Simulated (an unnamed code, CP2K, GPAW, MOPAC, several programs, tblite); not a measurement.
**What each method gives for ZnBr2 (3R-MoS2 type)**

ZnBr2 built on the 3R-MoS2 prototype, relaxed with r2SCAN+rVV10 in the unnamed code, was computed with several methods. Space group R3m (No. 160), trigonal; conventional cell a = 3.628 Å, c = 19.642 Å, 24.88 Å³ an atom. Zn is surrounded by 6 Br at 2.66 Å; Br is surrounded by 3 Zn at 2.66 Å. Simulation only: spin-unpolarised, and no claim that this is the phase found in nature.

```
Zn Br
1.0
     1.81405    1.04734    6.54745
    -1.81405    1.04734    6.54745
     0.00000   -2.09468    6.54745
Zn Br
1 2
Direct
  0.00000 0.00000 0.00000
  0.41644 0.41644 0.41644
  0.25023 0.25023 0.25023
```

Gaps and times are for a single point on this cell; volume and bulk modulus come from each method's own relaxation or energy curve at fixed shape, which is too stiff where a cell has free coordinates or axes. Times are rough, from shared hosts (Arm Neoverse V1), and each method has its own mesh and cell size. A double dagger marks a value from a curve with shape and coordinates held. A star marks a curve whose lowest point is an end point. PM6 (MOPAC), PM7 (MOPAC), GFN1-xTB (tblite), GFN2-xTB (tblite) treat a cluster of cells at its zone centre, which samples few k points: where these miss a band edge, the gap comes out too large for that reason alone. Gaps from k meshes are read at a limited set of points (mesh, symmetry points, PBE's band edges), so each method's own least gap may be somewhat smaller. xTB and the PM methods were fitted mostly to molecules, and can miss a solid's gap by electronvolts. Minimal bases can be far off for gaps. Curves at held shape can't give the bulk modulus of a layered or molecular crystal, so none is listed. GLLB-SC's gap includes the derivative discontinuity. d marks a direct gap, i an indirect one (no mark: not told apart), a dash a value that wasn't computed or didn't pass its checks.

```csv
method,kind,gap (eV),own volume (Å³/atom),bulk modulus (GPa),atoms computed,processor time
light PBE (260 eV and a coarse mesh),light plane-wave,2.35 i,–,–,3,1.9 s
GFN1-xTB (tblite),tight binding,2.86,–,–,81,–
GFN2-xTB (tblite),tight binding,3.98,27.59*‡,–,81,–
PM7 (MOPAC),semi-empirical,7.39,25.87‡,–,81,–
PM6 (MOPAC),semi-empirical,4.90,–,–,81,–
PBE,semilocal,2.31 i,–,–,3,11 s
PBE/single zeta (GPAW),small basis,2.23 i,–,–,3,–
PBE/SZV (CP2K),small basis,2.61 i,–,–,3,–
r2SCAN,semilocal,2.90 i,–,–,3,25 s
PBE/DZVP (CP2K),small basis,2.34 i,26.50‡,–,3,–
GLLB-SC (GPAW),model potential,3.87,–,–,3,–
```

Against r2SCAN (2.90 eV) and with closed or daggered gaps left aside, the nearest gap at the points sampled is that of GFN1-xTB (tblite) (-0.04 eV) and the farthest that of PM7 (MOPAC) (+4.49 eV). r2SCAN is only a yardstick of convenience: semilocal gaps usually lie below measured ones, which GLLB-SC and hybrids aim to mend.

The runs are scalar-relativistic, without spin-orbit coupling.
